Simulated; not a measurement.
Input

```yaml
crystal:
  lattice:
    - [3.351106875, 0.0, 0.0]
    - [0.0, 3.351106875, 0.0]
    - [0.0, 0.0, 3.351106875]
  atoms:
    - { symbol: Yb, position: [0.0, 0.0, 0.0] }
hamiltonian:
  xc: blyp
  pseudopotentials:
    kind: paw
    paw:
      Yb: "pseudopotentials/Yb.paw"
basis:
  ecutwfc: 420
  fft_grid_basis: typed
kpoints:
  mp_grid: { grid: [10, 10, 10], shift: [0, 0, 0] }
magnetization:
  spin_polarized: false
scf:
  occupations: { method: fermi_dirac, width: 0.1 }
  lower_state_search: "off"
output:
  stress: true
```

and its output:

```
Engine: dft, x86_64-unknown-linux-gnu
Pseudopotentials: kind: paw
Pseudopotential: Yb, paw, valence charge 24, recommended cutoff 420 eV (normal) 
Functional definition: BLYP
  parameter beta = 0.0042
  parameter a = 0.04918
  parameter b = 0.132
  parameter c = 0.2533
  parameter d = 0.349
  exchange = b88_x(beta = beta)
  correlation = lyp_c(a = a, b = b, c = c, d = d)
Crystal: 1 atoms, lattice volume = 37.633 Å³
Basis set: ecut = 420 eV, 739 PW (Γ), exchange–correlation on 48×48×48 points (8 copies of the dense FFT grid, shifted against one another)
Bands: 16, of which v1, the nominal top of the filled ones, is band 12 counted from 1 (11 counted from 0)
Symmetry: 48 space group operations
Space group: Pm-3m (ITA 221), of the structure as read, at distance tolerance 3.4e-5 Å
k-points: 56 of 1000
Non-local potential: Yb, projectors of the file, l = 0: 3, l = 1: 2, l = 2: 2, l = 3: 3
PAW form: soft (Blöchl's): semilocal exchange-correlation on the pseudo side does not see the compensation charge
PAW frozen core: Yb, regenerated for the run's functional, and the local potential with it (the file was generated under x = pbe(κ = 0.804, μ = 0.2195149727645171), c = pbe(β = 0.06672455060314922))
PAW one-centre angular grid: Yb, 590 points (default); XC on 64 Gauss nodes
Initial density: superposition of atomic densities (neutral atoms: chi_scale 0, normalization atom), corrected by the library's trained network
Initial wavefunctions: pseudopotential atomic-orbital guess
Functional: x = b88, c = lyp
SCF iter   1: F=—  HF=-13817.898538 eV  |F-HF|=—  |Δ(HF+E_count)|=         —  Δρ=9.09e-3  dr2=4.30e-2  ethr=1.77e-3  ⟨swp⟩=5.8  Hψ=4425  notcnv=0
SCF iter   2: F=—  HF=-13817.892898 eV  |F-HF|=—  |Δ(HF+E_count)|=   5.64e-3  Δρ=1.01e-2  dr2=4.68e-2  ethr=1.79e-4  ⟨swp⟩=1.9  Hψ=1732  notcnv=0
SCF iter   3: F=—  HF=-13817.887478 eV  |F-HF|=—  |Δ(HF+E_count)|=   5.42e-3  Δρ=4.65e-3  dr2=9.14e-3  ethr=1.79e-4  ⟨swp⟩=1.0  Hψ=896  notcnv=0
SCF iter   4: F=—  HF=-13817.886747 eV  |F-HF|=—  |Δ(HF+E_count)|=   7.31e-4  Δρ=1.29e-3  dr2=5.35e-4  ethr=3.81e-5  ⟨swp⟩=2.4  Hψ=1410  notcnv=0
SCF iter   5: F=—  HF=-13817.886617 eV  |F-HF|=—  |Δ(HF+E_count)|=   1.30e-4  Δρ=5.97e-4  dr2=1.32e-4  ethr=2.23e-6  ⟨swp⟩=2.3  Hψ=1358  notcnv=0
SCF iter   6: F=—  HF=-13817.886599 eV  |F-HF|=—  |Δ(HF+E_count)|=   1.78e-5  Δρ=1.23e-4  dr2=4.34e-6  ethr=5.49e-7  ⟨swp⟩=2.2  Hψ=1319  notcnv=0
SCF iter   7: F=—  HF=-13817.886600 eV  |F-HF|=—  |Δ(HF+E_count)|=   1.36e-6  Δρ=2.91e-5  dr2=3.10e-7  ethr=1.81e-8  ⟨swp⟩=2.1  Hψ=1466  notcnv=0
SCF iter   8: F=-13817.886600 eV  HF=-13817.886600 eV  |F-HF|=8.12e-9  |Δ(HF+E_count)|=   1.39e-9  Δρ=2.18e-6  dr2=1.03e-9  ethr=4.17e-10  ⟨swp⟩=5.4  Hψ=3675  notcnv=0
SCF 1 converged in 8 iterations: F = -13817.886600 eV  dr2 = 1.03e-9
SCF converged after 8 iterations
Free energy (F): -13817.886600 eV
Harris-Foulkes:  -13817.886600 eV  (|F-HF|=8.12e-9)
Internal energy: -13817.812620 eV  (E = F + TS)
E sigma→0 (E₀):  -13817.849610 eV
Entropy (-TS):   -0.073980 eV (-73.980 meV/atom)
Fermi energy:    10.371682 eV
--- Per-component energies (eV) ---
  E_band       = -11.224020
  E_kinetic    = 353.907041
  E_local      = -6500.305929  (includes V_loc(G=0)·N_el)
  E_nonlocal   = 547.654382
  E_hartree    = 2833.491608
  E_xc         = -160.200971
  E_vxc        = -199.198077  (∫ρ·V_xc dr)
  E_paw        = -7381.132034  (= ΣΔE_a)
  E_vpaw       = 119.732515  (= ΣTr[D̂ρ^β])
  E_aug_tail   = 0.000003  (compensation charges beyond the density's cutoff)
  E_ewald      = -3511.242957
  E_core_change = 0.016237  (= ΣΔE_core)
  E_smearing   = -0.073980  (= −TS)
  E_closure    = 0.000000  (closes the sum)
  Σ components = -13817.886600   (vs F -13817.886600, Δ=0.00e0)
--- Stress (GPa, compression-positive) ---
        1.379458       0.000000       0.000000
        0.000000       1.379458       0.000000
        0.000000       0.000000       1.379458
  P = ⅓ Tr σ = 1.3795 GPa (13.795 kbar)
```

Run time: the BLYP equation of state behind this took 0.7 s on 2 threads (processor not recorded). The program was a development build.
